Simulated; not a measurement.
Level of theory: DFT PBE, scalar-relativistic, plane waves, PAW. All cells share a 420 eV cutoff and Γ-centred k meshes spaced at most about 0.3 Å⁻¹ (about 0.25 or finer for metals, 2π included). Spin is collinear in cells that carry moments; the others ran without spin or lost their moments.

Each guess is relaxed in cell and atoms at zero pressure, on a coarse mesh first where it starts far from rest and then on a converged one. The steps can't lower the symmetry of the start, but it can rise. Energies are static (0 K, no zero-point motion).

Two unrelaxed guesses for Te3MoPt:

A.

```xyz
5
Lattice="5.6849 0.0000 0.0000 0.0000 5.6849 0.0000 0.0000 0.0000 5.6849" Properties=species:S:1:pos:R:3 pbc="T T T"
Te    0.0000    2.8424    2.8424
Te    2.8424    0.0000    2.8424
Te    2.8424    2.8424    0.0000
Mo    2.8424    2.8424    2.8424
Pt    0.0000    0.0000    0.0000
```

B.

```xyz
5
Lattice="3.5465 -3.5947 0.0000 3.5465 3.5947 0.0000 0.0000 0.0000 4.7585" Properties=species:S:1:pos:R:3 pbc="T T T"
Te    1.7733   -1.7974    0.0000
Te    1.7733    1.7974    0.0000
Te    3.5465    0.0000    2.3793
Mo    0.0000    0.0000    2.3793
Pt    3.5465    0.0000    0.0000
```

Task: Where do they end, and which end is lower?

Result: A ends lower, by 71 meV/atom. A: Pm-3m at 36.7 Å³/atom → Pm-3m (antiperovskite type) at 28.2 Å³/atom; B: Cmmm at 24.3 Å³/atom → Pm-3m (antiperovskite type) at 29.8 Å³/atom. Counting Te atoms around Mo and Pt (those within 1.25 times the shortest such distance or 1.15 times the sum of covalent radii; the shortest distance is added where it is long for a bond), the end of A has Mo 6, Pt 12 from 3.7 Å and the end of B has Mo 12 from 3.7 Å, Pt 6. End of A. Conventional cell: a = 5.203 Å. Te has 2 Mo at 2.60 Å, 4 Pt at 3.68 Å and 8 Te at 3.68 Å; around Mo lie 6 Te at 2.60 Å; Pt has 12 Te at 3.68 Å. End of B. Conventional cell: a = 5.300 Å. Pt has 6 Te at 2.65 Å; Mo is surrounded by 12 Te at 3.75 Å; around Te lie 2 Pt at 2.65 Å, 4 Mo at 3.75 Å and 8 Te at 3.75 Å.

Ends held by symmetry can be saddle points. Neither end is the lowest form computed: that has space group P4mm (No. 99) and lies 0.51 eV/atom below the better end. Even the lowest of the cells shown lies +0.90 eV/atom against the elements. Spin–orbit coupling, which can matter for Pt and Te, is left out. The magnetic state reached may not be the lowest. Some candidate types were left out of the draw beforehand, so a known form may be missing.
